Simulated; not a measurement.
Trial structures of NaGeN: starts and ends

Level of theory: DFT PBE, scalar-relativistic, plane waves, PAW. All cells share a 420 eV cutoff and Γ-centred k meshes spaced at most about 0.3 Å⁻¹ (about 0.25 or finer for metals, 2π included). No spin polarisation in the final relaxations.

Each guess was relaxed in cell and atoms at zero pressure, within the symmetry of its start. These are static total energies at zero pressure. Coordination counts Ge or N atoms around Na (for each partner element, those within 1.25 times its shortest distance or 1.15 times the sum of covalent radii, where it is the nearest in units of that sum or under 1.3; a plus sign parts groups by distance over the sum of covalent radii).

```
guess    made from  start group  V start (Å³/atom)  end group  V end (Å³/atom)  coordination at the end  gap on mesh (eV)  E over the lowest end (meV/atom)
    1   CaNiN type     P4_2/mmc               16.6   P4_2/mmc             16.7                    Na 12                 0                                38
    2    BiOF type       P4/nmm               14.6          ?                ?                        ?                 ?                                 ?
    3    YCoC type       P4/mmm               16.3     P4/mmm             16.8                    Na 12                 0                                 0
    4  SrZnSi type        P-6m2               20.3      P-6m2             16.6                   Na 6+6                 0                               132
    5  random cell         Immm               17.9       Immm             21.7                     Na 8                 0                               272
```

Guess 2 as it starts:

```cif
data_structure
_symmetry_space_group_name_H-M 'P4/nmm:1'
_symmetry_Int_Tables_number 129
_cell_length_a 3.9261
_cell_length_b 3.9261
_cell_length_c 5.6830
_cell_angle_alpha 90.000
_cell_angle_beta 90.000
_cell_angle_gamma 90.000
_cell_volume 87.60
loop_
_atom_site_label
_atom_site_type_symbol
_atom_site_symmetry_multiplicity
_atom_site_Wyckoff_symbol
_atom_site_fract_x
_atom_site_fract_y
_atom_site_fract_z
_atom_site_occupancy
Na1 Na 2 a 0.50000 0.50000 0.00000 1
Ge1 Ge 2 c 0.00000 0.50000 0.71648 1
N1 N 2 b 0.50000 0.50000 0.50000 1
```

**Question.** Fill in the missing row: what does this guess relax into, and where does it rank?

**Answer.** It ends in space group P4/nmm (No. 129), with a = 4.011 Å, c = 5.651 Å, 15.2 Å³/atom and no gap. It lies 34 meV/atom over the lowest end, above guess 3 and within the noise of guess 1. Counting Ge or N atoms around Na, this end has Na 4+2 and the lowest (guess 3) has Na 12.

```cif
data_structure
_symmetry_space_group_name_H-M 'P4/nmm:1'
_symmetry_Int_Tables_number 129
_cell_length_a 4.0110
_cell_length_b 4.0110
_cell_length_c 5.6509
_cell_angle_alpha 90.000
_cell_angle_beta 90.000
_cell_angle_gamma 90.000
_cell_volume 90.91
loop_
_atom_site_label
_atom_site_type_symbol
_atom_site_symmetry_multiplicity
_atom_site_Wyckoff_symbol
_atom_site_fract_x
_atom_site_fract_y
_atom_site_fract_z
_atom_site_occupancy
Na1 Na 2 a 0.50000 0.50000 0.00000 1
Ge1 Ge 2 c 0.00000 0.50000 0.61606 1
N1 N 2 b 0.50000 0.50000 0.50000 1
```

Energies over the elements count from the elements' standard structures at the same level (N₂ as a molecule), with no fitted energy shifts.

**Question.** Is the lowest end bound against the elements?

**Answer.** No: its formation energy is +0.28 eV/atom. The separate elements lie lower, so it is unstable against them.

The k mesh leaves some 4 meV/atom of noise in the energy of each metallic cell. Cells relaxed within their symmetry can be saddle points. A lower structure may well exist outside this small set. Some structure types and database cells were kept out of the candidates from the start, so a known form may be missing.

Cost: 5 of the runs behind this (PBE cell relaxation; inputs of 3 to 6 atoms) took 1.7 to 9.6 min of wall time each (median 2.7 min), on one thread of Intel Xeon at 2.5 GHz (Skylake/Cascade Lake). Launch command: `dft run input.yaml --threads 1 --pin off --max-ram 2560MiB --backend cpu --events-out ev --progress --plain --runs-dir out`. The hosts were shared, and the program was a development build.
